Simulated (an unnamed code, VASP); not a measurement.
# AlP: VASP beside the unnamed code

The input INCAR:

```
  PREC = Accurate
  ENCUT = 600
  EDIFF = 1E-6
  ISMEAR = -1
  SIGMA = 0.05
  LREAL = False
  LASPH = True
  NELM = 100
  ALGO = Fast
  ISIF = 3
  LWAVE = False
  LCHARG = False
  GGA = RE
  IBRION = 2
  NSW = 40
  EDIFFG = -0.01
```

The input KPOINTS:

```
Automatic mesh
0
Gamma
  8 8 8
```

POSCAR

```
AlP
1.0
    3.5592335800      0.0000000000      0.0000000000
    0.0000000000      3.5592335800      0.0000000000
    0.0000000000      0.0000000000      3.5592335800
Al P
1 1
Direct
    0.5000000000      0.5000000000      0.5000000000
    0.0000000000      0.0000000000      0.0000000000
```

File input.yaml:

```yaml
crystal:
  lattice:
    - [3.55923358, 0.0, 0.0]
    - [0.0, 3.55923358, 0.0]
    - [0.0, 0.0, 3.55923358]
  atoms:
    - { symbol: Al, position: [0.5, 0.5, 0.5] }
    - { symbol: P, position: [0.0, 0.0, 0.0] }
hamiltonian:
  xc: revpbe
  pseudopotentials: { kind: paw }
kpoints:
  mp_grid: { grid: [8, 8, 8] }
scf:
  occupations: { method: fermi_dirac, width: 0.05 }
output:
  forces: true
  stress: true
  eigenvalues: true
  write_density: true
  write_potential: true
  elf: true
  volumetric_format: npy
relax:
  f_tol: 0.01
  max_steps: 40
  cell: { stress_tol: 0.05 }
```

The cell was built by a generator and needn't be a form met in nature.

Alike in both runs: task relaxation of cell and atoms; functional revPBE; k mesh 8 × 8 × 8; occupations fermi-dirac, width 0.05 eV; no spin polarisation.

```csv
,VASP,unnamed code
version,VASP 6.6.1,unnamed code
potentials or method,"VASP PAW PBE potentials, release 64 (Al, P)",unnamed-code PAW
plane-wave cutoff (eV),600,420
valence electrons in the cell,8,8
```

|  | VASP | unnamed code | unnamed code less VASP |
| --- | --- | --- | --- |
| gap on the k mesh at the Fermi level, each at its own relaxed structure (eV) | none | none | - |
| relaxed volume (Å³/atom) | 15.32 | 15.35 | +0.034 |
| relaxed cell length with the largest relative difference (Å) | 3.129 | 3.131 | +0.0023 |
| energy change over the relaxation (meV/atom) | -470 | -464 | +6.0 |

A gap of «none» marks a metal or a gap that the smearing closes.

Caveats: the volume moved by over 15 %; the PAW data sets were made with another functional, which shifts forces and pressure a little (VASP); the plane-wave basis is chosen anew once the cell has moved, so the energies of steps on either side of that aren't comparable (unnamed code); the PAW data sets come from PBE, with cores solved anew for the run's functional, which leaves a small shift of forces and pressure (unnamed code).

Run times:

|  | VASP | unnamed code |
| --- | --- | --- |
| wall time | not given | 7.2 s |
| run on | 1 core | 2 threads |
| processor | Intel Xeon 6975P-C (Granite Rapids) | Intel Xeon at 2.7 GHz |
| launch command | `mpirun -np 1 vasp_std > vasp.out` | `dft run input.yaml --threads 2 --pin off --max-ram 5632MiB --backend cpu --events-out ev --progress --plain --runs-dir out` |

Each time is that of a single run on a shared host, so it is rough. The unnamed code's time covers its whole relaxation, of 7 steps. The unnamed code was a development build.
